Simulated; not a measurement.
**Molecular dynamics of ZrNiAl-type ZrRuSi**

Computed with an electronic-structure code (plane waves, PAW, 420 eV cutoff): PBE, scalar-relativistic, no spin polarisation, 3×3×4 k-mesh, Gaussian smearing of 0.05 eV. The datasets are the program's generated set soft_2.

The compound is reported in the structure type of the start.

A 1×1×1 supercell of the relaxed crystal (9 atoms) starts from its ideal positions with Maxwell–Boltzmann velocities for 300 K; NVT with a Langevin thermostat, time step 1.5 fs.

```yaml
crystal:
  lattice:
    - [6.7324306498, 0.0, 0.0]
    - [-3.3662153249, 5.8304559719, 0.0]
    - [0.0, 0.0, 3.7640448453]
  atoms:
    - { symbol: Zr, position: [0.5902377569, 0.0, 0.5] }
    - { symbol: Zr, position: [0.0, 0.5902377569, 0.5] }
    - { symbol: Zr, position: [0.4097622431, 0.4097622431, 0.5] }
    - { symbol: Ru, position: [0.3333333333, 0.6666666667, 0.0] }
    - { symbol: Ru, position: [0.6666666667, 0.3333333333, 0.0] }
    - { symbol: Ru, position: [0.0, 0.0, 0.5] }
    - { symbol: Si, position: [0.2481973864, 0.0, 0.0] }
    - { symbol: Si, position: [0.0, 0.2481973864, 0.0] }
    - { symbol: Si, position: [0.7518026136, 0.7518026136, 0.0] }
basis:
  ecutwfc: 420
  ecutrho_ratio: 4
kpoints:
  mp_grid: { grid: [3, 3, 4] }
hamiltonian:
  xc: pbe
scf:
  occupations: { method: gaussian, width: 0.05 }
output:
  forces: true
  stress: true
  eigenvalues: true
md:
  timestep: 1.5
  n_steps: 30
  ensemble: nvt_langevin
  temperature: 300
  initial_velocities: maxwell_boltzmann
  seed: 983798
```

Launched as:
```sh
dft run input.yaml --threads 8 --pin off --max-ram 12288MiB --backend cpu --events-out ev --progress --plain --runs-dir out
```

Question: How do temperature, potential energy and pressure develop over the first steps?

Answer: Kinetic energy flows into the lattice: the temperature goes from 267 K to 117 K after 45 fs and is still falling, with the potential energy 26 meV/atom over the start. Starting from the bottom of their wells, the modes swing together and trade kinetic for potential energy, and the thermostat adds or takes energy besides: kinetic plus potential energy has changed by 6 meV/atom at the last step. On so few atoms its random kicks make the temperature jump from step to step. The run is far too short for thermal averages. The temperature counts 3N degrees of freedom, and the pressure holds the kinetic part.

```
t (fs)  T (K)  E_pot − E_pot(0) (meV/atom)  P (GPa)  rms shift (Å)
   0.0    267                          0.0     0.34          0.000
   3.0    215                          0.3     0.34          0.010
   6.0    181                          1.3     0.37          0.019
   9.0    168                          2.6     0.43          0.027
  12.0    193                          4.3     0.52          0.034
  15.0    221                          6.5     0.62          0.043
  18.0    187                          9.1     0.68          0.050
  21.0    165                         11.6     0.75          0.057
  24.0    190                         14.1     0.85          0.064
  27.0    224                         16.5     0.95          0.069
  30.0    187                         18.6     0.99          0.074
  33.0    179                         20.4     1.05          0.078
  36.0    155                         21.6     1.08          0.081
  39.0    174                         22.9     1.14          0.084
  42.0    159                         24.6     1.19          0.088
  45.0    117                         25.8     1.20          0.090
```

Question: At t = 22.5 fs the atoms stand as follows. Give the forces (eV/Å).
```xyz
9
Lattice="6.732 0.000 0.000 -3.366 5.830 0.000 0.000 0.000 3.764" Properties=species:S:1:pos:R:3 pbc="T T T"
Zr    4.010    0.008    1.930
Zr   -2.014    3.436    1.878
Zr    1.373    2.373    1.886
Ru   -0.029    3.832   -0.044
Ru    3.342    1.974   -0.036
Ru    0.000   -0.008    1.921
Si    1.683    0.027    0.071
Si   -0.807    1.386   -0.028
Si    2.553    4.435    0.061
```

Answer: 
```tsv
atom	Fx	Fy	Fz
Zr1	-0.42	-0.22	-0.20
Zr2	0.32	0.02	0.00
Zr3	-0.02	0.23	0.05
Ru4	0.15	0.25	0.37
Ru5	0.29	-0.05	0.30
Ru6	0.27	0.00	-0.20
Si7	0.17	-0.28	-0.42
Si8	-0.36	0.48	0.49
Si9	-0.40	-0.44	-0.40
```

The k-mesh is coarse, so small energy differences aren't converged.

Timing: the run behind this (9 atoms in its input) needed 1.8 min of wall time on 8 threads (processor not recorded). The program was a development build.
